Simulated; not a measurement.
input.yaml

```yaml
crystal:
  lattice:
    - [2.25217368, 0.0, 0.0]
    - [0.0, 2.25217368, 0.0]
    - [0.0, 0.0, 2.25217368]
  atoms:
    - { symbol: Co, position: [0.0, 0.0, 0.0] }
hamiltonian:
  xc: r2scan
  pseudopotentials:
    kind: paw
    paw:
      Co: "pseudopotentials/Co.paw"
basis:
  ecutwfc: 500
  fft_grid_basis: typed
kpoints:
  mp_grid: { grid: [7, 7, 7], shift: [0, 0, 0] }
magnetization:
  spin_polarized: false
scf:
  occupations: { method: fermi_dirac, width: 0.1 }
```

Terminal output

```
Engine: dft, x86_64-unknown-linux-gnu
Pseudopotentials: kind: paw
Pseudopotential: Co, paw, valence charge 17, recommended cutoff 500 eV (meta_gga) 
Functional definition: r2SCAN
  parameter k0 = 0.174
  parameter k1 = 0.065
  parameter a1 = 4.9479
  exchange = r2scan_x(k0 = k0, k1 = k1, a1 = a1)
  correlation = r2scan_c
Crystal: 1 atoms, lattice volume = 11.424 Å³
Basis set: ecut = 500 eV, 257 PW (Γ), exchange–correlation on 72×72×72 points (64 copies of the dense FFT grid, shifted against one another)
Bands: 13, of which v1, the nominal top of the filled ones, is band 9 counted from 1 (8 counted from 0)
Symmetry: 48 space group operations
Space group: Pm-3m (ITA 221), of the structure as read, at distance tolerance 2.3e-5 Å
k-points: 20 of 343
Non-local potential: Co, projectors of the file, l = 0: 3, l = 1: 2, l = 2: 3, l = 3: 1
PAW form: soft (Blöchl's): semilocal exchange-correlation on the pseudo side does not see the compensation charge
PAW frozen core: Co, regenerated for the run's functional (the file was generated under x = pbe(κ = 0.804, μ = 0.2195149727645171), c = pbe(β = 0.06672455060314922))
PAW one-centre angular grid: Co, 590 points (default); XC on 160 Gauss nodes
Initial density: superposition of atomic densities (neutral atoms: chi_scale 0, normalization atom), corrected by the library's trained network
Initial wavefunctions: pseudopotential atomic-orbital guess
Functional: x = r2scan, c = r2scan; τ floored in thin density (d = 2e-4 eV/Å³)
SCF iter   1: F=—  HF=-5130.124724 eV  |F-HF|=—  |Δ(HF+E_count)|=         —  Δρ=9.35e-3  dr2=2.26e-3  dr2_τ=2.71e-2  ethr=1.77e-3  ⟨swp⟩=5.1  Hψ=1334  notcnv=0
SCF iter   2: F=—  HF=-5130.183883 eV  |F-HF|=—  |Δ(HF+E_count)|=   5.92e-2  Δρ=1.36e-2  dr2=1.11e-2  dr2_τ=1.39e-4  ethr=1.33e-5  ⟨swp⟩=2.0  Hψ=680  notcnv=0
SCF iter   3: F=—  HF=-5130.183281 eV  |F-HF|=—  |Δ(HF+E_count)|=   6.02e-4  Δρ=7.06e-3  dr2=2.65e-3  dr2_τ=6.15e-5  ethr=1.33e-5  ⟨swp⟩=2.0  Hψ=514  notcnv=0
SCF iter   4: F=—  HF=-5130.182893 eV  |F-HF|=—  |Δ(HF+E_count)|=   3.88e-4  Δρ=5.26e-3  dr2=1.64e-3  dr2_τ=9.75e-6  ethr=1.33e-5  ⟨swp⟩=2.7  Hψ=339  notcnv=0
SCF iter   5: F=—  HF=-5130.182635 eV  |F-HF|=—  |Δ(HF+E_count)|=   2.58e-4  Δρ=5.94e-4  dr2=1.34e-5  dr2_τ=5.78e-7  ethr=9.67e-6  ⟨swp⟩=2.4  Hψ=334  notcnv=0
SCF iter   6: F=—  HF=-5130.182659 eV  |F-HF|=—  |Δ(HF+E_count)|=   2.36e-5  Δρ=9.82e-5  dr2=9.66e-7  dr2_τ=2.82e-7  ethr=7.87e-8  ⟨swp⟩=2.0  Hψ=432  notcnv=0
SCF iter   7: F=—  HF=-5130.182659 eV  |F-HF|=—  |Δ(HF+E_count)|=   6.84e-7  Δρ=2.36e-4  dr2=4.12e-6  dr2_τ=1.44e-8  ethr=5.68e-9  ⟨swp⟩=2.1  Hψ=360  notcnv=0
SCF iter   8: F=—  HF=-5130.182659 eV  |F-HF|=—  |Δ(HF+E_count)|=   6.10e-7  Δρ=6.23e-5  dr2=2.64e-7  dr2_τ=1.88e-9  ethr=5.68e-9  ⟨swp⟩=2.0  Hψ=351  notcnv=0
SCF iter   9: F=-5130.182659 eV  HF=-5130.182659 eV  |F-HF|=9.09e-9  |Δ(HF+E_count)|=   4.02e-8  Δρ=1.25e-5  dr2=1.21e-8  dr2_τ=1.78e-10  ethr=5.88e-10  ⟨swp⟩=2.5  Hψ=526  notcnv=0
SCF 1 converged in 9 iterations: F = -5130.182659 eV  dr2 = 1.21e-8
SCF converged after 9 iterations
Free energy (F): -5130.182659 eV
Harris-Foulkes:  -5130.182659 eV  (|F-HF|=9.09e-9)
Internal energy: -5130.099892 eV  (E = F + TS)
E sigma→0 (E₀):  -5130.141275 eV
Entropy (-TS):   -0.082767 eV (-82.767 meV/atom)
Fermi energy:    17.333429 eV
--- Per-component energies (eV) ---
  E_band       = -283.774115
  E_kinetic    = 457.769077
  E_local      = -3011.759979  (includes V_loc(G=0)·N_el)
  E_nonlocal   = 460.605995
  E_hartree    = 1269.703115
  E_xc         = -157.235394
  E_vxc        = -229.370628  (∫ρ·V_xc dr)
  E_paw        = -1527.551846  (= ΣΔE_a)
  E_vpaw       = -515.145858  (= ΣTr[D̂ρ^β])
  E_aug_tail   = 0.000037  (compensation charges beyond the density's cutoff)
  E_vtau       = 14.713064  (kinetic-family band-sum trace: ∫τ·v_τ [+ j·A + Jᵃ·Aᵃ] dr)
  E_ewald      = -2621.335689
  E_core_change = -0.295206  (= ΣΔE_core)
  E_smearing   = -0.082767  (= −TS)
  E_closure    = -0.000000  (closes the sum)
  Σ components = -5130.182659   (vs F -5130.182659, Δ=0.00e0)
```

Launched by

```sh
dft run input.yaml --threads 4 --pin off --max-ram 8192MiB --backend cpu --events-out ev --progress --plain --runs-dir out
```

On 4 threads of Intel(R) Xeon(R) Platinum 8375C CPU @ 2.90GHz (Ice Lake) (shared host) this took about 0.45 s of wall time and 0.96 s of CPU time, with 0.33 GiB at the peak.
